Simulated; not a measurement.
# Al5InN6 and its competing phases

These are results of DFT PBE, scalar-relativistic, plane waves, PAW, not measurements. All cells share a 420 eV cutoff and Γ-centred k meshes spaced at most about 0.3 Å⁻¹ (2π included). No spin polarisation.

Formation energies are uncorrected and refer to the elements' standard structures at the same level (N₂ as a molecule).

All energies are static (0 K, no zero-point motion).

The competitors are the elements and 5 reference phases of this chemical system (from databases or known types: Al2InN3, AlIn2N3, AlInN2, AlN, InN), relaxed at the same level; other known phases may be missing.

The candidate was reached from: Al and In ordered on zinc blende sites.

```
Al In N
1.0
     3.18478    0.00000    0.00000
     0.00000    3.18478    0.00000
     0.00000    0.00000   13.54596
Al In N
5 1 6
Direct
  0.00000 0.00000 0.84165
  0.50000 0.50000 0.00000
  0.00000 0.00000 0.15835
  0.50000 0.50000 0.31691
  0.50000 0.50000 0.68309
  0.00000 0.00000 0.50000
  0.50000 0.00000 0.07917
  0.00000 0.50000 0.23755
  0.50000 0.00000 0.39420
  0.00000 0.50000 0.60580
  0.50000 0.00000 0.76245
  0.00000 0.50000 0.92083
```

The lowest competing mixture at this composition:

| phase | space group | source | share of atoms | ΔE_f (eV/atom) |
| --- | --- | --- | --- | --- |
| In | - | element | 0.0833 | -0.0017 |
| N₂ gas | - | element | 0.0833 | 0.000 |
| AlN | P6_3mc (No. 186) | COD | 0.8333 | -1.368 |

The lowest database cell of In (-0.0017) lies slightly below the reference, hence the non-zero entry.

Problem. What are the hull's energy here, the candidate's formation energy and its margin?

Solution. The hull lies at -1.140 eV/atom, the weighted sum of the last column. The candidate has -1.064 eV/atom, which is 76 meV/atom above it (77 meV/atom from unrounded values). The candidate matches no cell in the subsets of the Crystallography Open Database and the Materials Project at hand. At finite temperature the entropy of the gas favours decomposition further.
